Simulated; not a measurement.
**Gd2SO2 (Ce2O2S type): other levels of theory at one geometry**

An exercise on one series of results from a longer session: the logs are not shown, and one member is left open.

Program: an electronic-structure code. Level of theory: DFT at several levels, plane waves, PAW. These are calculated values, not measurements.

5 further runs of the same task are left out: 3 that didn't finish, 2 set aside as unsound or not needed.

## The system as given

The structure is trigonal, space group P-3m1 (No. 164). The conventional cell has a = 3.866 Å, b = 3.866 Å, c = 6.690 Å, α = 90.00°, β = 90.00°, γ = 120.00°. Gd (site symmetry 3m) is surrounded by 4 O at 2.31 to 2.33 Å and 3 S at 2.92 Å. O (site symmetry 3m) has 4 Gd at 2.31 to 2.33 Å as nearest neighbours. Around S (site symmetry -3m) lie 6 Gd at 2.92 Å.

Coordinates:

```
CELL_PARAMETERS angstrom
3.86794 0.00000 0.00000
-3.86794 6.69533 -0.00020
0.00000 -0.00020 6.68962
ATOMIC_POSITIONS crystal
Gd 0.33348 0.33348 0.28123
Gd 0.66652 0.16652 0.71877
O 0.33322 0.33322 0.62934
O 0.66678 0.16678 0.37066
S 0.00000 0.00000 0.00000
Gd 0.33348 0.83348 0.28123
Gd 0.66652 0.66652 0.71877
O 0.33322 0.83322 0.62934
O 0.66678 0.66678 0.37066
S 0.00000 0.50000 0.00000
```

An earlier run at PBE left this cell at 17.324 Å³/atom and 0.00 GPa (8×4×4 mesh), mesh gap 2.38 eV, moments in the atoms' spheres Gd 6.79, -6.79 μB. The large moments point both ways and cancel.

Levels to run: r²SCAN; PBEsol; LDA. Hardware: 4 threads of Arm Neoverse V1, shared host.

Set-up of the first run:

The input, input.yaml:

```yaml
crystal:
  lattice:
    - [3.8679367069, 0.0, 0.0]
    - [-3.8679367069, 6.6953282836, -0.0001979003]
    - [0.0, -0.0001976568, 6.68961745]
  atoms:
    - { symbol: Gd, position: [0.3334839407, 0.3334839407, 0.281225303], spin: 7.0 }
    - { symbol: Gd, position: [0.6665160593, 0.1665160593, 0.718774697], spin: 7.0 }
    - { symbol: O, position: [0.3332238352, 0.3332238352, 0.6293369331] }
    - { symbol: O, position: [0.6667761648, 0.1667761648, 0.3706630669] }
    - { symbol: S, position: [1.0, 1.0, 0.0] }
    - { symbol: Gd, position: [0.3334839407, 0.8334839407, 0.281225303], spin: -7.0 }
    - { symbol: Gd, position: [0.6665160593, 0.6665160593, 0.718774697], spin: -7.0 }
    - { symbol: O, position: [0.3332238352, 0.8332238352, 0.6293369331] }
    - { symbol: O, position: [0.6667761648, 0.6667761648, 0.3706630669] }
    - { symbol: S, position: [1.0, 0.5, 0.0] }
basis:
  ecutwfc: 500
  ecutrho_ratio: 4
kpoints:
  mp_grid: { grid: [8, 4, 4] }
hamiltonian:
  xc: r2scan
scf:
  occupations: { method: gaussian, width: 0.05 }
output:
  forces: true
  stress: true
  eigenvalues: true
  populations: true
  hubbard: { sites: [{ species: Gd, l: f }] }
  write_density: true
  write_potential: true
  elf: true
  volumetric_format: npy
magnetization:
  spin_polarized: true
```

The run is started by

```sh
$ dft run input.yaml --threads 4 --pin off --max-ram 8192MiB --backend cpu --events-out ev --progress --plain --runs-dir out
```

Among the steps run: r²SCAN; PBEsol; LDA.

One table of the session follows, with a row left open; its other results are not shown here.

```
 level  gap on the mesh (eV)  pressure (GPa)  largest spin moment (μB)
   PBE                  2.38             0.0                      6.79
   LDA                     ?               ?                         ?
PBEsol                  2.31            -4.8                      6.79
r²SCAN                  3.30            -1.4                      6.86
```

Q: Estimate the row for LDA from the others.

The run gave: gap on the mesh (eV): 2.16; pressure (GPa): -8.3; largest spin moment (μB): 6.78. In the column «gap on the mesh (eV)» it is the lowest.

The pressure runs from -8.3 GPa (LDA) to 0.0 GPa (PBE); a negative pressure means that level wants a smaller cell, a positive one a larger cell. The gap is widest with r²SCAN (3.30 eV) and narrowest with LDA (2.16 eV). Total energies of different levels have different zeros and can't be compared.

Caveats from the session: Warnings in the runs' records: stability check not made.

Run times: 4 timed runs behind this (inputs of 10 atoms) needed 33 s to 2.5 min of wall time each, on 4 threads of Arm Neoverse V1. Of these: PBEsol single point, 33 s; LDA single point, 42 s; r2SCAN single point, 63 s. The times give a sense of scale, and aren't a controlled comparison. The machines were shared with other jobs. The program was a development build.
